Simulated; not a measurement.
## LaIO with scf.convergence.dr2_threshold, basis.ecutwfc changed

Level of theory: PBEsol, no spin polarisation, scalar-relativistic; plane waves to 420 eV (PAW set soft_2), k-mesh 4×4×2. These are the settings of the reference run.

Cell:

```cif
data_structure
_symmetry_space_group_name_H-M 'P 1'
_symmetry_Int_Tables_number 1
_cell_length_a 5.8152
_cell_length_b 5.8152
_cell_length_c 9.2475
_cell_angle_alpha 90.000
_cell_angle_beta 90.000
_cell_angle_gamma 90.000
_cell_volume 312.72
loop_
_atom_site_label
_atom_site_type_symbol
_atom_site_fract_x
_atom_site_fract_y
_atom_site_fract_z
_atom_site_occupancy
La1 La 0.75000 0.75000 0.87203 1
La2 La 0.25000 0.25000 0.87203 1
La3 La 0.25000 0.75000 0.12797 1
La4 La 0.75000 0.25000 0.12797 1
O1 O 0.50000 0.50000 0.00000 1
O2 O 0.00000 0.00000 0.00000 1
O3 O 0.50000 0.00000 0.00000 1
O4 O 0.00000 0.50000 0.00000 1
I1 I 0.25000 0.25000 0.32884 1
I2 I 0.75000 0.75000 0.32884 1
I3 I 0.25000 0.75000 0.67116 1
I4 I 0.75000 0.25000 0.67116 1
```

The reference run of this cell is solved again as a single point with these keys changed:

| key | reference run | changed run |
| --- | --- | --- |
| scf.convergence.dr2_threshold | not typed | 1e-05 |
| basis.ecutwfc | 420 | 40.4 Ry |

Task: Does this change matter?

Result: 

```
                                    quantity  reference run  changed run
energy, changed less reference (meV an atom)              0         -2.3
                              pressure (GPa)            0.0          0.0
                        largest force (eV/Å)           0.00         0.00
                        gap on the mesh (eV)           3.19         3.19
```

The energy moves by 2.3 meV an atom (0.03 eV for the cell). It took 6 iterations from the trained starting density.

Caveats: a single point, atoms not relaxed again; semilocal functionals make gaps too small and can close them.

Cost: of two timed runs behind this (inputs of 12 atoms), the shorter took 3.1 s of wall time and the longer 4.1 s, on 8 threads of Arm Neoverse V2. Of these: PBEsol single point, 3.1 s. Launch command: `dft run input.yaml --threads 8 --pin off --max-ram 14336MiB --backend cpu --events-out ev --progress --plain --runs-dir out`. The hosts were shared, so the times are rough. The program was a development build.
